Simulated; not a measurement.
The calculation used DFT PBE, scalar-relativistic, plane waves, PAW. All cells share a 420 eV cutoff and Γ-centred k meshes spaced at most about 0.3 Å⁻¹ (about 0.25 or finer for metals, 2π included). No spin polarisation.

These are static total energies at zero pressure.

**Question.** Which of these relaxed structures of GaSe5 is the lowest in energy?
A.

```
CELL_PARAMETERS angstrom
6.42783 0.00000 0.00000
-3.21391 5.56666 0.00000
0.00000 0.00000 3.72493
ATOMIC_POSITIONS crystal
Ga 0.00000 0.00000 0.50000
Se 0.67395 0.00000 0.00000
Se 0.00000 0.67395 0.00000
Se 0.32605 0.32605 0.00000
Se 0.33333 0.66667 0.50000
Se 0.66667 0.33333 0.50000
```

B.

```
CELL_PARAMETERS angstrom
7.14509 0.00000 0.00000
-3.57255 6.18783 0.00000
0.00000 0.00000 3.64642
ATOMIC_POSITIONS crystal
Ga 0.00000 0.00000 0.00000
Se 0.50000 0.50000 0.50000
Se 0.66667 0.33333 0.00000
Se 0.00000 0.50000 0.50000
Se 0.33333 0.66667 0.00000
Se 0.50000 0.00000 0.50000
```

C.

```
CELL_PARAMETERS angstrom
0.00000 4.08022 4.08022
4.08022 0.00000 4.08022
4.08022 4.08022 0.00000
ATOMIC_POSITIONS crystal
Ga 0.00000 0.00000 0.00000
Se 0.75000 0.75000 0.75000
Se 0.37831 0.86508 0.37831
Se 0.37831 0.37831 0.86508
Se 0.37831 0.37831 0.37831
Se 0.86508 0.37831 0.37831
```

D.

```
CELL_PARAMETERS angstrom
3.71830 0.00000 0.00000
-1.85915 3.22015 0.00000
0.00000 0.00000 11.26394
ATOMIC_POSITIONS crystal
Ga 0.00000 0.00000 0.00000
Se 0.66667 0.33333 0.86027
Se 0.00000 0.00000 0.65679
Se 0.66667 0.33333 0.50000
Se 0.00000 0.00000 0.34321
Se 0.66667 0.33333 0.13973
```

**Answer.** D. The next of these, A, lies 65 meV/atom higher. Forms: D P-6m2; A P-62m; B P6/mmm; C F-43m. Counting Se atoms around Ga (those within 1.25 times the shortest such distance or 1.15 times the sum of covalent radii, 1.27 where that leaves under three; the shortest distance is added where it exceeds 1.18 times the sum of covalent radii): D has Ga 6; A has Ga 6; B has Ga 18 from 4.0 Å; C has Ga 16 from 3.4 Å. All come from invented guesses. Even the lowest of the cells shown lies +0.14 eV/atom against the elements.

Weakly bound directions are ill-defined at this level, which has no dispersion term (P-6m2), and this can change margins and order among such cells. In P-6m2, P-62m, P6/mmm, F-43m an odd number of electrons in the primitive cell allows no gap without spin; a larger cell or a magnetic state could open one. Cells relaxed within their symmetry can be saddle points. Some types were kept out of the candidates beforehand, so the set may lack a known form.
